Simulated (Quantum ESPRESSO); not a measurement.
# MgSe5 (P3m1) in Quantum ESPRESSO: reference runs

How does MgSe5 come out in PBE? The cell is run as given.

Program: Quantum ESPRESSO 7.5. These are calculated values, not measurements. Logs are shortened: lines on timing, memory, paths and dates and some standing lists are left out, and cuts for length are marked.

## Step 1: The crystal as given

It takes space group P3m1 (No. 156, trigonal). Conventional cell: a = 5.759 Å, b = 5.759 Å, c = 5.345 Å, α = 90.00°, β = 90.00°, γ = 120.00°. Mg (site symmetry 3m) has 3 Se at 2.33 Å as nearest neighbours. Se (site symmetry m) has 2 Se at 2.22 Å and 1 Mg at 2.33 Å as nearest neighbours. Se (site symmetry 3m) has 1 Se at 2.13 Å as nearest neighbours. Around Se (site symmetry 3m) lie 1 Se at 2.13 Å.

The cell was built by a generator and needn't be a form met in nature.

## Step 2: Single point, PBE

The input, pw.in:

```
&CONTROL
  calculation = 'scf'
  prefix = 'pwscf'
  outdir = './tmp'
  pseudo_dir = './pseudo'
  tprnfor = .true.
  tstress = .true.
  disk_io = 'nowf'
/
&SYSTEM
  ibrav = 0
  nat = 6
  ntyp = 2
  ecutwfc = 55
  ecutrho = 440
  nbnd = 24
  occupations = 'smearing'
  smearing = 'fd'
  degauss = 0.00367493
/
&ELECTRONS
  conv_thr = 1.2d-09
  electron_maxstep = 120
  mixing_beta = 0.5
/
ATOMIC_SPECIES
Mg    24.3050 Mg.pbe-n-kjpaw_psl.0.3.0.UPF
Se    78.9710 Se_pbe_v1.uspp.F.UPF
CELL_PARAMETERS angstrom
   5.7594720200    0.0000000000    0.0000000000
  -2.8797360100    4.9878490800    0.0000000000
   0.0000000000    0.0000000000    5.3449252900
ATOMIC_POSITIONS crystal
Mg     0.3333333300    0.6666666700    0.1326236000
Se     0.4618061200    0.5381938800    0.7677512700
Se     0.4618061200    0.9236122500    0.7677512700
Se     0.0763877500    0.5381938800    0.7677512700
Se     0.0000000000    0.0000000000    0.6964027300
Se     0.0000000000    0.0000000000    0.0954837500
K_POINTS automatic
6 6 5 0 0 0
```

Potentials or basis: SSSP 1.3 efficiency PBE.

The run is started by

```bash
OMP_NUM_THREADS=1 pw.x -in pw.in > pw.out
```

pw.out:

```text
This program is part of the open-source Quantum ESPRESSO suite
     for quantum simulation of materials; please cite
         "P. Giannozzi et al., J. Phys.:Condens. Matter 21 395502 (2009);
         "P. Giannozzi et al., J. Phys.:Condens. Matter 29 465901 (2017);
         "P. Giannozzi et al., J. Chem. Phys. 152 154105 (2020);
     in publications or presentations arising from this work. More details at

     file Mg.pbe-n-kjpaw_psl.0.3.0.UPF: wavefunction(s)  3S renormalized
     Message from routine setup:
     using ibrav=0 with symmetry is DISCOURAGED, use correct ibrav instead

     G-vector sticks info
     --------------------
     sticks:   dense  smooth     PW     G-vecs:    dense   smooth      PW
     Sum        3595    1789    511               161545    56999    8551

     Using Slab Decomposition

     bravais-lattice index     =            0
     lattice parameter (alat)  =      10.8838  a.u.
     unit-cell volume          =    1036.1776 (a.u.)^3
     number of atoms/cell      =            6
     number of atomic types    =            2
     number of electrons       =        32.00
     number of Kohn-Sham states=           24
     kinetic-energy cutoff     =      55.0000  Ry
     charge density cutoff     =     440.0000  Ry
     scf convergence threshold =      1.2E-09
     mixing beta               =       0.5000
     number of iterations used =            8  plain     mixing
     Exchange-correlation= SLA  PW   PBE  PBE
                           (   1   4   3   4   0   0   0)

     celldm(1)=  10.883825  celldm(2)=   0.000000  celldm(3)=   0.000000
     celldm(4)=   0.000000  celldm(5)=   0.000000  celldm(6)=   0.000000

     crystal axes: (cart. coord. in units of alat)
               a(1) = (   1.000000   0.000000   0.000000 )
               a(2) = (  -0.500000   0.866025   0.000000 )
               a(3) = (   0.000000   0.000000   0.928023 )

     reciprocal axes: (cart. coord. in units 2 pi/alat)
               b(1) = (  1.000000  0.577350 -0.000000 )
               b(2) = (  0.000000  1.154701  0.000000 )
               b(3) = (  0.000000 -0.000000  1.077559 )

     PseudoPot. # 1 for Mg read from file:
     Mg.pbe-n-kjpaw_psl.0.3.0.UPF
     Pseudo is Projector augmented-wave + core cor, Zval =  2.0
     Generated using "atomic" code by A. Dal Corso  v.5.0.99 svn rev. 10869
     Shape of augmentation charge: PSQ
     Using radial grid of 1129 points,  4 beta functions with:
                l(1) =   0
                l(2) =   0
                l(3) =   1
                l(4) =   1
     Q(r) pseudized with 0 coefficients

     PseudoPot. # 2 for Se read from file:
     Se_pbe_v1.uspp.F.UPF
     Pseudo is Ultrasoft + core correction, Zval =  6.0
     Generated by new atomic code, or converted to UPF format
     Using radial grid of  877 points,  6 beta functions with:
                l(1) =   0
                l(2) =   0
                l(3) =   1
                l(4) =   1
                l(5) =   2
                l(6) =   2
     Q(r) pseudized with  8 coefficients,  rinner =    1.300   1.300   1.300
                                                       1.300   1.300

     atomic species   valence    mass     pseudopotential
     Mg                2.00    24.30500     Mg( 1.00)
     Se                6.00    78.97100     Se( 1.00)

      6 Sym. Ops. (no inversion) found

   Cartesian axes

     site n.     atom                  positions (alat units)
         1        Mg     tau(   1) = (  -0.0000000   0.5773503   0.1230778  )
         2        Se     tau(   2) = (   0.1927092   0.4660896   0.7124912  )
         3        Se     tau(   3) = (  -0.0000000   0.7998717   0.7124912  )
         4        Se     tau(   4) = (  -0.1927092   0.4660896   0.7124912  )
         5        Se     tau(   5) = (   0.0000000   0.0000000   0.6462781  )
         6        Se     tau(   6) = (   0.0000000   0.0000000   0.0886112  )

     number of k points=    27  Fermi-Dirac smearing, width (Ry)=  0.0037
                       cart. coord. in units 2pi/alat
        k(    1) = (   0.0000000   0.0000000   0.0000000), wk =   0.0111111
        k(    2) = (   0.0000000   0.0000000   0.2155118), wk =   0.0222222
        k(    3) = (   0.0000000   0.0000000   0.4310236), wk =   0.0222222
        k(    4) = (   0.0000000   0.1924501   0.0000000), wk =   0.0666667
        k(    5) = (   0.0000000   0.1924501   0.2155118), wk =   0.0666667
        k(    6) = (   0.0000000   0.1924501   0.4310236), wk =   0.0666667
[... 19 lines left out ...]
        k(   26) = (  -0.1666667  -0.4811252   0.2155118), wk =   0.1333333
        k(   27) = (  -0.1666667  -0.4811252   0.4310236), wk =   0.1333333

     Dense  grid:   161545 G-vectors     FFT dimensions: (  75,  75,  72)

     Smooth grid:    56999 G-vectors     FFT dimensions: (  54,  54,  48)

     Initial potential from superposition of free atoms

     starting charge      31.9987, renormalised to      32.0000
     Starting wfcs are   24 randomized atomic wfcs

     Self-consistent Calculation

     iteration #  1     ecut=    55.00 Ry     beta= 0.50
     Davidson diagonalization with overlap
     ethr =  1.00E-02,  avg # of iterations =  4.3

     Threshold (ethr) on eigenvalues was too large:
     Diagonalizing with lowered threshold

     Davidson diagonalization with overlap
     ethr =  6.09E-04,  avg # of iterations =  1.5

     total energy              =    -251.28638717 Ry
     estimated scf accuracy    <       0.19657529 Ry

     iteration #  2     ecut=    55.00 Ry     beta= 0.50
     Davidson diagonalization with overlap
     ethr =  6.14E-04,  avg # of iterations =  2.1

     total energy              =    -251.31285827 Ry
     estimated scf accuracy    <       0.03545741 Ry

     iteration #  3     ecut=    55.00 Ry     beta= 0.50
     Davidson diagonalization with overlap
     ethr =  1.11E-04,  avg # of iterations =  3.9

     total energy              =    -251.31970893 Ry
     estimated scf accuracy    <       0.00873203 Ry

     iteration #  4     ecut=    55.00 Ry     beta= 0.50
     Davidson diagonalization with overlap
     ethr =  2.73E-05,  avg # of iterations =  4.2

     total energy              =    -251.32088987 Ry
     estimated scf accuracy    <       0.00065499 Ry

     iteration #  5     ecut=    55.00 Ry     beta= 0.50
     Davidson diagonalization with overlap
     ethr =  2.05E-06,  avg # of iterations =  6.9

     total energy              =    -251.32129791 Ry
     estimated scf accuracy    <       0.00006209 Ry

     iteration #  6     ecut=    55.00 Ry     beta= 0.50
     Davidson diagonalization with overlap
     ethr =  1.94E-07,  avg # of iterations =  4.8

     total energy              =    -251.32134274 Ry
     estimated scf accuracy    <       0.00000650 Ry

     iteration #  7     ecut=    55.00 Ry     beta= 0.50
     Davidson diagonalization with overlap
     ethr =  2.03E-08,  avg # of iterations =  4.0

     total energy              =    -251.32134532 Ry
     estimated scf accuracy    <       0.00000042 Ry

     iteration #  8     ecut=    55.00 Ry     beta= 0.50
     Davidson diagonalization with overlap
     ethr =  1.31E-09,  avg # of iterations =  5.3

     total energy              =    -251.32134578 Ry
     estimated scf accuracy    <       0.00000003 Ry

     iteration #  9     ecut=    55.00 Ry     beta= 0.50
     Davidson diagonalization with overlap
     ethr =  8.66E-11,  avg # of iterations =  4.8

     total energy              =    -251.32134580 Ry
     estimated scf accuracy    <          3.4E-09 Ry

     iteration # 10     ecut=    55.00 Ry     beta= 0.50
     Davidson diagonalization with overlap
     ethr =  1.05E-11,  avg # of iterations =  4.7

     End of self-consistent calculation

          k = 0.0000 0.0000 0.0000 (  7109 PWs)   bands (ev):

   -13.3793  -9.8542  -7.3745  -7.3745  -5.2549  -1.6278  -1.6278  -1.5767
    -0.9748   0.2778   3.2226   3.2226   3.7361   3.7361   5.4288   5.4315
     5.4315   7.1463   9.3324   9.3324   9.7445   9.7445  10.5599  10.8473

          k = 0.0000 0.0000 0.2155 (  7110 PWs)   bands (ev):

   -13.3724  -9.8088  -7.3710  -7.3710  -5.5542  -1.6031  -1.6031  -1.5723
    -0.9111   0.7503   3.0642   3.0642   3.7329   3.7329   5.2769   5.2769
     5.9977   7.1505   9.4702   9.4702   9.4916  10.0673  10.1857  10.1857

          k = 0.0000 0.0000 0.4310 (  7122 PWs)   bands (ev):

   -13.3611  -9.7290  -7.3652  -7.3652  -5.9705  -1.5618  -1.5618  -1.5581
    -1.0116   1.9500   2.8478   2.8478   3.6901   3.6901   5.0781   5.0781
     6.7800   7.1575   7.8897   9.5283   9.5441   9.5441  10.8031  11.3654

          k = 0.0000 0.1925 0.0000 (  7130 PWs)   bands (ev):

   -13.3350  -9.9815  -7.4128  -7.4065  -5.2204  -1.8632  -1.3680  -0.9623
    -0.7638   0.1897   3.0690   3.0810   3.4205   3.6089   5.0465   5.2925
     5.7591   6.9407   8.5696   9.2185   9.3262   9.8287  10.6679  11.2920

          k = 0.0000 0.1925 0.2155 (  7144 PWs)   bands (ev):

   -13.3285  -9.9366  -7.4090  -7.4047  -5.5164  -1.8439  -1.3428  -0.9532
    -0.7514   0.7028   2.8730   2.9546   3.4621   3.6840   5.0355   5.1284
     6.1361   6.9405   8.5877   9.3710   9.4576   9.7817  10.2182  10.7902

          k = 0.0000 0.1925 0.4310 (  7112 PWs)   bands (ev):

   -13.3179  -9.8580  -7.4034  -7.4028  -5.9256  -1.8142  -1.3019  -1.0813
    -0.7382   1.9109   2.6400   2.7478   3.5587   3.7336   4.8141   4.8872
     6.8787   6.9486   7.8804   8.6685   9.4777   9.7411  10.9183  11.3118

          k = 0.0000 0.3849 0.0000 (  7128 PWs)   bands (ev):

   -13.2388 -10.2320  -7.4856  -7.4719  -5.1710  -1.5224  -0.9054  -0.7148
     0.0181   0.1607   2.5477   2.7378   3.0030   3.0419   4.6585   5.1534
     6.2907   6.9397   6.9989   8.9825   9.0285   9.7980  11.2039  11.4447

          k = 0.0000 0.3849 0.2155 (  7143 PWs)   bands (ev):

   -13.2334 -10.1877  -7.4814  -7.4717  -5.4612  -1.5039  -0.9979  -0.6897
     0.1464   0.6360   2.5712   2.6248   2.9050   3.0364   4.8553   5.0828
     6.5215   6.9201   6.9901   9.1045   9.2176   9.7972  10.2232  11.4277
[... 73 lines left out ...]
          k = 0.3333 0.5774 0.4310 (  7167 PWs)   bands (ev):

   -13.1481 -10.2761  -7.9147  -7.1517  -5.7618  -1.3335  -1.0269  -0.3218
     1.0334   1.7121   1.8724   2.3973   2.4281   3.2780   4.4558   5.5175
     6.2705   6.9360   7.2571   7.5810   7.6767  10.0339  10.8228  10.9167

          k = 0.0000-0.1925 0.2155 (  7144 PWs)   bands (ev):

   -13.3285  -9.9366  -7.4090  -7.4049  -5.5159  -1.8466  -1.3440  -0.9454
    -0.7549   0.7032   2.8975   2.9058   3.5241   3.6540   5.0105   5.1336
     6.1397   6.9456   8.5946   9.3962   9.5141   9.8305  10.1966  10.5297

          k = 0.0000-0.1925 0.4310 (  7112 PWs)   bands (ev):

   -13.3179  -9.8580  -7.4036  -7.4028  -5.9253  -1.8154  -1.3027  -1.0793
    -0.7380   1.9130   2.6505   2.7252   3.5890   3.7196   4.7990   4.8905
     6.8799   6.9508   7.8894   8.6605   9.4846   9.7719  10.9186  11.3461

          k = 0.0000-0.3849 0.2155 (  7143 PWs)   bands (ev):

   -13.2334 -10.1877  -7.4813  -7.4721  -5.4601  -1.5154  -0.9869  -0.6920
     0.1588   0.6290   2.5135   2.6164   2.9917   3.0338   4.8133   5.0780
     6.5129   6.9337   7.0118   9.1145   9.3713   9.8243  10.2302  10.9094

          k = 0.0000-0.3849 0.4310 (  7138 PWs)   bands (ev):

   -13.2245 -10.1109  -7.4745  -7.4744  -5.8598  -1.4917  -1.1863  -0.6511
     0.1726   1.8458   2.3815   2.4921   3.0169   3.0407   4.8644   4.9335
     6.8812   6.9194   7.2801   7.8780   9.1738  10.2148  10.6281  11.2869

          k =-0.1667-0.4811 0.2155 (  7131 PWs)   bands (ev):

   -13.1819 -10.3025  -7.7804  -7.2404  -5.4165  -1.3271  -1.0067  -0.1693
     0.4278   0.6263   2.1537   2.2566   2.7889   3.1969   4.5539   5.3663
     6.3149   6.7150   6.8028   8.3579   9.3367   9.7578  10.2989  11.0550

          k =-0.1667-0.4811 0.4310 (  7156 PWs)   bands (ev):

   -13.1741 -10.2257  -7.7726  -7.2514  -5.8065  -1.3541  -1.1794  -0.1424
     0.4690   1.8163   1.9686   2.3316   2.8657   3.0446   4.6180   5.3700
     6.3150   6.7644   7.3738   7.8033   8.3926  10.2101  10.6012  11.0013

     the Fermi energy is     5.6255 ev

!    total energy              =    -251.32134580 Ry
     estimated scf accuracy    <          1.3E-10 Ry
     smearing contrib. (-TS)   =      -0.00030098 Ry
     internal energy E=F+TS    =    -251.32104482 Ry

     The total energy is F=E-TS. E is the sum of the following terms:
     one-electron contribution =     -18.51133450 Ry
     hartree contribution      =      24.11741719 Ry
     xc contribution           =    -150.71448804 Ry
     ewald contribution        =     -74.91375024 Ry
     one-center paw contrib.   =     -31.29888923 Ry

     convergence has been achieved in  10 iterations

     Forces acting on atoms (cartesian axes, Ry/au):

     atom    1 type  1   force =     0.00000000    0.00000000    0.19454689
     atom    2 type  2   force =     0.21669396   -0.12510831   -0.09102998
     atom    3 type  2   force =     0.00000000    0.25021663   -0.09102998
     atom    4 type  2   force =    -0.21669396   -0.12510831   -0.09102998
     atom    5 type  2   force =     0.00000000    0.00000000   -0.14241914
     atom    6 type  2   force =     0.00000000    0.00000000    0.22096220

     Total force =     0.565368     Total SCF correction =     0.000018

     Computing stress (Cartesian axis) and pressure

          total   stress  (Ry/bohr**3)                   (kbar)     P=      195.99
   0.00130030   0.00000000   0.00000000          191.28        0.00        0.00
   0.00000000   0.00130030   0.00000000            0.00      191.28        0.00
   0.00000000   0.00000000   0.00139630            0.00        0.00      205.40

=------------------------------------------------------------------------------=
   JOB DONE.
=------------------------------------------------------------------------------=
```

Wall time 2.2 min (1 thread of Intel Xeon Platinum 8259CL at 2.50GHz (Skylake/Cascade Lake), shared host); peak memory 0.68 GiB.

Results:

```yaml
Free_energy: -3419.4011 eV
Pressure: 19.6 GPa
Largest_force: 6.846 eV/Å
Band_gap_on_the_k_mesh: none (metal or under the smearing width)
```

Forces in eV/Å, atoms in the order of the input:
```
Mg   0.000  0.000  5.002
Se   5.571 -3.217 -2.340
Se   0.000  6.433 -2.340
Se  -5.571 -3.217 -2.340
Se   0.000  0.000 -3.662
Se   0.000  0.000  5.681
```

Levels at points of the mesh, in eV from the Fermi level:
| k point | band 13 | band 14 | band 15 | band 16 | band 17 | band 18 | band 19 | band 20 |
| --- | --- | --- | --- | --- | --- | --- | --- | --- |
| (0.00, 0.00, 0.00) | -1.89 | -1.89 | -0.20 | -0.19 | -0.19 | 1.52 | 3.71 | 3.71 |
| (0.00, -0.50, 0.00) | -2.79 | -2.66 | -1.04 | -0.48 | 0.37 | 1.01 | 1.41 | 3.27 |

Caveat: so large a pressure means that the cell lies far from this level's equilibrium, or that cutoff or potentials fall short; forces of over 1 eV/Å show positions far from the minimum, so gaps and moduli don't describe the material at rest.
